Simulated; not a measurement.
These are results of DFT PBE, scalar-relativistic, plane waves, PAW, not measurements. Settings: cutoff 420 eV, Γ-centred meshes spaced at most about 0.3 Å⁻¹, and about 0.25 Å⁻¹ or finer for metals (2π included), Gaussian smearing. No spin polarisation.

All energies are static (0 K, no zero-point motion).

Problem. Which of these relaxed structures of NaS3 is the lowest in energy?
A.

```xyz
4
Lattice="5.2684 0.0000 0.0000 -2.6342 4.5626 0.0000 0.0000 0.0000 3.5912" Properties=species:S:1:pos:R:3 pbc="T T T"
Na    0.0000    0.0000    1.7956
S     2.6342    0.0000    1.7956
S    -1.3171    2.2813    1.7956
S     1.3171    2.2813    1.7956
```

B.

```xyz
8
Lattice="5.2049 0.0000 0.0000 0.0000 5.2049 0.0000 0.0000 0.0000 5.2049" Properties=species:S:1:pos:R:3 pbc="T T T"
Na    0.0000    0.0000    0.0000
Na    2.6025    2.6025    2.6025
S     0.0000    2.6025    1.3012
S     0.0000    2.6025    3.9037
S     1.3012    0.0000    2.6025
S     3.9037    0.0000    2.6025
S     2.6025    3.9037    0.0000
S     2.6025    1.3012    0.0000
```

Solution. A. The other, B, lies 123 meV/atom higher. Forms: A P6/mmm; B Pm-3n. Counting S atoms around Na (those within 1.25 times the shortest such distance or 1.15 times the sum of covalent radii): A has Na 6; B has Na 12. Both come from invented guesses. The lowest form computed isn't among them: it has space group P6_3/mmc (No. 194), 26.4 Å³/atom and lies 37 meV/atom below the best shown. Even the lowest of the cells shown lies +0.23 eV/atom against the elements.

In P6/mmm an odd number of electrons in the primitive cell allows no gap without spin; a larger cell or a magnetic state could open one. Cells relaxed within their symmetry can be saddle points. Some types were kept out of the candidates beforehand, so the set may lack a known form.
